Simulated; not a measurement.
**Structure optimisation: manganese, hcp**

All numbers below come from DFT, BLYP, plane waves (420 eV) with PAW, scalar-relativistic. (PAW data from PBE, frozen cores regenerated.)

k-point mesh 14×14×8, Fermi-Dirac smearing 0.1 eV, no spin polarisation. Cell and atoms relax.

Starting structure:

```cif
data_structure
_symmetry_space_group_name_H-M 'P 1'
_symmetry_Int_Tables_number 1
_cell_length_a 2.5518
_cell_length_b 2.5518
_cell_length_c 4.1671
_cell_angle_alpha 90.000
_cell_angle_beta 90.000
_cell_angle_gamma 120.000
_cell_volume 23.50
loop_
_atom_site_label
_atom_site_type_symbol
_atom_site_fract_x
_atom_site_fract_y
_atom_site_fract_z
_atom_site_occupancy
Mn1 Mn 0.33333 0.66667 0.25000 1
Mn2 Mn 0.66667 0.33333 0.75000 1
```

**Question.** What cell does the relaxation end in?

**Answer.** P6_3/mmc with a = 2.517 Å, c = 4.053 Å (c/a = 1.610); 11.11 Å³ per atom against 11.75 at the start (-5.4 %).

**Question.** How much energy does the relaxation gain?

**Answer.** 27.0 meV per atom.

Spin polarisation is off here; a magnetic state may lie lower.

The BLYP relaxation behind this (2 atoms in its input) took 8.9 s on 2 threads of Intel Xeon Platinum 8488C (Sapphire Rapids). The command was `dft run input.yaml --threads 2 --pin off --max-ram 5120MiB --backend cpu --events-out ev --progress --plain --runs-dir out`. The host was shared with other jobs. The program was a development build.
